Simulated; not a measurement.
Theory: DFT PBE, scalar-relativistic, plane waves, PAW. Each cell gets a short relaxation within its symmetry: 420 eV, a coarse mesh through Γ, smearing of 0.15 eV, at most 16 steps to 0.08 eV/Å and 0.8 GPa. No spin polarisation. Energies are free energies per atom, good to about 0.1 eV/atom between metallic cells, end volumes are rough, and groups of ends are read at 0.1 Å.

Two trial cells of BaHgI4, not yet relaxed:

A.

```yaml
crystal:
  lattice:
    - [7.30772, 0.00000, 0.00000]
    - [-3.65386, 6.32867, 0.00000]
    - [0.00000, 0.00000, 5.25630]
  atoms:
    - { symbol: Ba, position: [0.00000, 0.00000, 0.00000] }
    - { symbol: Hg, position: [0.66667, 0.33333, 0.00000] }
    - { symbol: I, position: [0.26908, 0.82808, 0.00000] }
    - { symbol: I, position: [0.17192, 0.44101, 0.00000] }
    - { symbol: I, position: [0.55899, 0.73092, 0.00000] }
    - { symbol: I, position: [0.33333, 0.66667, 0.50000] }
```

B.

```yaml
crystal:
  lattice:
    - [5.32493, 0.00000, 0.00000]
    - [0.00000, 5.32493, 0.00000]
    - [0.00000, 0.00000, 10.65714]
  atoms:
    - { symbol: Ba, position: [0.00000, 0.00000, 0.44700] }
    - { symbol: Hg, position: [0.00000, 0.00000, 0.24395] }
    - { symbol: I, position: [0.00000, 0.50000, 0.16069] }
    - { symbol: I, position: [0.50000, 0.00000, 0.16069] }
    - { symbol: I, position: [0.00000, 0.00000, 0.76836] }
    - { symbol: I, position: [0.50000, 0.50000, 0.30301] }
```

Question: Compare their energies before and after the relaxation.

Answer: As given, B is lower by 0.61 eV/atom. Relaxed, B is lower by 0.25 eV/atom, so the order holds. A goes from P-6 at 40.5 Å³/atom to P-6 at 71.2 Å³/atom and gains 2.04 eV/atom. B goes from P4mm at 50.4 Å³/atom to P4mm at 50.4 Å³/atom and gains 1.68 eV/atom. The closest pair in A goes from I–I at 2.55 Å to Hg–I at 2.78 Å. The closest pair in B goes from Ba–Hg at 2.16 Å to Hg–I at 2.84 Å. At the end: counting I atoms around Ba and Hg (those within 1.25 times the shortest such distance or 1.15 times the sum of covalent radii; a plus sign parts nearer from farther groups), A has Ba 3, Hg 3 and B has Ba 1+8, Hg 5.

No dispersion correction is applied, so the spacing and binding between layers, chains or molecules are poorly described (P-6), and this can change margins and order among such cells. These runs have no spin–orbit coupling, which can matter for Hg and I.

Timing: of two of the runs behind this (PBE cell relaxation; inputs of 6 atoms), the shorter took 65 s of wall time and the longer 88 s, on one thread of Arm Neoverse V1. Launch command: `dft run input.yaml --threads 1 --pin off --max-ram 2560MiB --backend cpu --events-out ev --progress --plain --runs-dir out`. The hosts were shared, and the program was a development build.
